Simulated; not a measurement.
The calculation used an electronic-structure code, DFT PBE, scalar-relativistic, plane waves, PAW. All cells share a 420 eV cutoff and Γ-centred k meshes spaced at most about 0.3 Å⁻¹ (2π included). No spin polarisation in the final relaxations.

Temperature and zero-point effects are left out.

Two relaxed structures of Mg₂ZnO₃:

A.

```cif
data_structure
_symmetry_space_group_name_H-M 'P3m1'
_symmetry_Int_Tables_number 156
_cell_length_a 3.2664
_cell_length_b 3.2664
_cell_length_c 7.9624
_cell_angle_alpha 90.000
_cell_angle_beta 90.000
_cell_angle_gamma 120.000
_cell_volume 73.57
loop_
_atom_site_label
_atom_site_type_symbol
_atom_site_symmetry_multiplicity
_atom_site_Wyckoff_symbol
_atom_site_fract_x
_atom_site_fract_y
_atom_site_fract_z
_atom_site_occupancy
Mg1 Mg 1 a 0.00000 0.00000 0.00145 1
Mg2 Mg 1 c 0.66667 0.33333 0.33544 1
Zn1 Zn 1 b 0.33333 0.66667 0.66415 1
O1 O 1 c 0.66667 0.33333 0.08432 1
O2 O 1 b 0.33333 0.66667 0.41355 1
O3 O 1 a 0.00000 0.00000 0.75110 1
```

B.

```cif
data_structure
_symmetry_space_group_name_H-M 'Immm'
_symmetry_Int_Tables_number 71
_cell_length_a 3.0302
_cell_length_b 4.2773
_cell_length_c 9.0739
_cell_angle_alpha 90.000
_cell_angle_beta 90.000
_cell_angle_gamma 90.000
_cell_volume 117.61
loop_
_atom_site_label
_atom_site_type_symbol
_atom_site_symmetry_multiplicity
_atom_site_Wyckoff_symbol
_atom_site_fract_x
_atom_site_fract_y
_atom_site_fract_z
_atom_site_occupancy
Mg1 Mg 4 i 0.50000 0.50000 0.66559 1
Zn1 Zn 2 c 0.50000 0.50000 0.00000 1
O1 O 2 b 0.50000 0.00000 0.00000 1
O2 O 4 j 0.50000 0.00000 0.67107 1
```

Question: Which form is favoured at zero pressure, and by what margin per atom?

Answer: B is lower, by 17 meV/atom. A has Mg and Zn ordered on zinc blende sites, space group P3m1 (No. 156), 12.3 Å³/atom and a gap of 1.91 eV on its mesh; B has Mg and Zn ordered on rock salt sites, space group Immm (No. 71), 9.8 Å³/atom and a gap of 2.70 eV. Counting O atoms around Mg and Zn (those within 1.25 times the shortest such distance or 1.15 times the sum of covalent radii), A has Mg 4, Zn 4 and B has Mg 6, Zn 6. The denser one is the lower, and pressure would at first widen the difference. Both come from invented guesses.

Kohn–Sham gaps at this level usually fall short of measured ones. With atoms moved at random, Immm came back. Other cells relaxed within their symmetry can be saddle points.

Of two of the runs behind this (PBE cell relaxation; inputs of 6 atoms), the shorter needed 32 s of wall time and the longer 47 s, on one thread of Intel Xeon 6975P-C (Granite Rapids). Launch command: `dft run input.yaml --threads 1 --pin off --max-ram 2560MiB --backend cpu --events-out ev --progress --plain --runs-dir out`. The hosts were shared, and the program was a development build.
